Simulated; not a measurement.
TiClO: reading a single point

```xyz
6
Lattice="3.8267 0.0068 0.0070 0.0058 3.2892 -0.0341 0.0148 -0.0849 8.0080" Properties=species:S:1:pos:R:3 pbc="T T T"
Ti    3.7534    1.7235    0.7204
Ti    1.9323    3.1634    7.4816
O     3.7403    3.1317    7.5537
O     2.0045    1.7304    0.3836
Cl    3.7393    0.0176    2.7029
Cl    1.9543    1.6996    5.3582
```

The numbers come from plane-wave PAW DFT: PBE, non-collinear spin, 420 eV, 5×6×3 (shifted by 0, 0, 0.5 steps) k points, fermi-dirac occupations (width 0.0877 eV). Nothing was relaxed.

Magnetic state (reached from a saved solution, and it need not be the lowest): Ti1 along (0.91, 0.00, 0.42).

(1) Which element gives electrons and which takes them?

(2) What do density and ELF say about some of the short contacts?

(3) Metal or insulator?

(4) Where is the largest force?

(5) What does the stress say?

(6) What is the formation energy?

(7) How large are the moments?

Origin: a cell with some sites substituted, so it need not be a known compound. Caveats: the k mesh is coarse if the cell is a metal; atoms or cell far from equilibrium.

Answers

(1) Bader charges in e: Ti +1.81 to +1.89, Cl -0.60, O -1.25. In the mean Ti gives up most and O takes most.

(2) Ti–O at 1.77 Å: least valence density 1.12 e/Å³ and ELF 0.24 there. Cl–Ti at 2.51 Å: least valence density 0.34 e/Å³ and ELF 0.19 there. Cl–O at 3.03 Å: least valence density 0.15 e/Å³ and ELF 0.10 there. These are pseudo-fields; inside the PAW spheres they differ from the all-electron ones.

(3) It is a metal, with about 3 states/eV a cell as the mean within 0.25 eV of the Fermi level, mostly Ti d (85 %).

(4) The largest is on Ti2: 5.74 eV/Å, components (-2.36, 2.48, -4.61). It makes 143° with the line to a nearest neighbour, O4 at 1.77 Å, pointing away from it.

(5) The pressure is 13.1 GPa (compression positive), so with the atoms held at these fractions the cell would first expand; the forces are large, so a full relaxation may end otherwise. The principal stresses -4.6, 16.3, 27.7 GPa differ, so its shape would change too.

(6) -2.01 eV an atom against the elements' usual phases (free molecules for gases, crystals otherwise, with no correction for O₂ or N₂), so it is bound against them; other compounds may still compete. Relaxing would lower it.

(7) Ti1 0.37 μB of spin moment in Bader basins; net size 0.60 μB a cell.

Timing: the run behind this (6 atoms in its input) took 68 s of wall time on 2 threads of Intel Xeon Platinum 8488C (Sapphire Rapids), with a peak memory of 0.83 GiB. Command: `dft run input.yaml --threads 2 --pin off --max-ram 5120MiB --backend cpu --events-out ev --progress --plain --runs-dir out`. The host was shared with other jobs. The program was a development build.
